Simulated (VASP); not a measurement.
## VASP 6.6.1 run: CdO

INCAR

```
GGA = PS
ENCUT = 600
ISMEAR = -1
LCHARG = .FALSE.
LASPH = .TRUE.
EDIFFG = -5E-3
SIGMA = 0.02
NELM = 120
NELECT = 17.5
LWAVE = .FALSE.
EDIFF = 1E-7
IBRION = 2
NSW = 40
ISIF = 3
PREC = Accurate
LREAL = .FALSE.
NBANDS = 16
```

KPOINTS

```
KPOINTS created by Atomic Simulation Environment
0
Gamma
8 8 8
0 0 0
```

POSCAR

```
Cd O
 1.0000000000000000
     0.0000000000000000    2.5669206897736205    2.5669206897736205
     2.5669206897736205    0.0000000000000000    2.5669206897736205
     2.5669206897736205    2.5669206897736205    0.0000000000000000
 Cd  O
   1   1
Cartesian
  0.0000000000000000  0.0000000000000000 -0.0000000000000000
  1.2834603448868100  1.2834603448868100  1.2834603448868100
```

The recommended PBE PAW datasets give the neutral cell 18 valence electrons.

Command

```
mpirun -np 1 vasp_std
```

Task: Predict the outcome of this run.

Result: It converged. Results: relaxed cell vector lengths 3.381, 3.381, 3.381 Å; relaxed cell volume 27.32 Å³.

OSZICAR

```
N       E                     dE             d eps       ncg     rms          rms(c)
DAV:   1     0.119002679706E+03    0.11900E+03   -0.95758E+03   968   0.112E+03
DAV:   2    -0.483127752695E+01   -0.12383E+03   -0.11345E+03  1056   0.284E+02
DAV:   3    -0.896064834036E+01   -0.41294E+01   -0.41105E+01  1128   0.567E+01
DAV:   4    -0.897359595105E+01   -0.12948E-01   -0.12947E-01  1104   0.317E+00
DAV:   5    -0.897364797056E+01   -0.52020E-04   -0.52019E-04  1184   0.172E-01    0.834E+00
DAV:   6    -0.815518456776E+01    0.81846E+00   -0.37809E+00  1360   0.349E+01    0.794E+00
DAV:   7    -0.806939493673E+01    0.85790E-01   -0.46069E-01   952   0.785E+00    0.393E+00
DAV:   8    -0.805362582846E+01    0.15769E-01   -0.93907E-02   968   0.300E+00    0.347E-01
DAV:   9    -0.805197827727E+01    0.16476E-02   -0.49046E-03  1384   0.879E-01    0.102E-01
DAV:  10    -0.805211751860E+01   -0.13924E-03   -0.40046E-04  1008   0.168E-01    0.427E-02
...
   5 F= -.85536582E+01 E0= -.85526083E+01  d E =-.110140E-04
       N       E                     dE             d eps       ncg     rms          rms(c)
DAV:   1    -0.855440171703E+01   -0.74353E-03   -0.11308E-02  1008   0.142E+00    0.183E-01
DAV:   2    -0.855375943200E+01    0.64229E-03   -0.12410E-03  1032   0.510E-01    0.784E-02
DAV:   3    -0.855371230061E+01    0.47131E-04   -0.91110E-05  1048   0.170E-01    0.674E-02
DAV:   4    -0.855370859598E+01    0.37046E-05   -0.96291E-06  1064   0.329E-02    0.275E-02
DAV:   5    -0.855370841477E+01    0.18122E-06   -0.94744E-07  1248   0.150E-02    0.260E-03
DAV:   6    -0.855370859982E+01   -0.18505E-06   -0.18563E-07   952   0.426E-03    0.134E-03
DAV:   7    -0.855370861044E+01   -0.10620E-07   -0.48835E-09   496   0.651E-04
   6 F= -.85537086E+01 E0= -.85526601E+01  d E =-.614281E-04
```

```json
{"ionic step": "1", "ΔE (meV/atom)": "0.0", "volume (Å³)": "33.83", "largest force (eV/Å)": "0.000", "pressure (GPa)": "-19.96", "electronic steps": "15"}
{"ionic step": "2", "ΔE (meV/atom)": "-163.2", "volume (Å³)": "24.53", "largest force (eV/Å)": "0.000", "pressure (GPa)": "22.30", "electronic steps": "11"}
{"ionic step": "3", "ΔE (meV/atom)": "-250.7", "volume (Å³)": "27.38", "largest force (eV/Å)": "0.000", "pressure (GPa)": "-0.35", "electronic steps": "9"}
{"ionic step": "4", "ΔE (meV/atom)": "-250.7", "volume (Å³)": "27.26", "largest force (eV/Å)": "0.000", "pressure (GPa)": "0.35", "electronic steps": "7"}
{"ionic step": "5", "ΔE (meV/atom)": "-250.7", "volume (Å³)": "27.38", "largest force (eV/Å)": "0.000", "pressure (GPa)": "-0.31", "electronic steps": "7"}
{"ionic step": "6", "ΔE (meV/atom)": "-250.8", "volume (Å³)": "27.32", "largest force (eV/Å)": "0.000", "pressure (GPa)": "0.01", "electronic steps": "7"}
```

The cell is charged and sits in a uniform background. The volume moved far on the plane waves of the start cell, so a restart from CONTCAR is due.

On sound settings the PBEsol relaxation ends at 32.59 Å³.

Timing: the VASP run behind this (2 atoms in its input) took 72 s (wall time) on one MPI rank of Intel Xeon Platinum 8488C. The host was shared, so the time is rough.
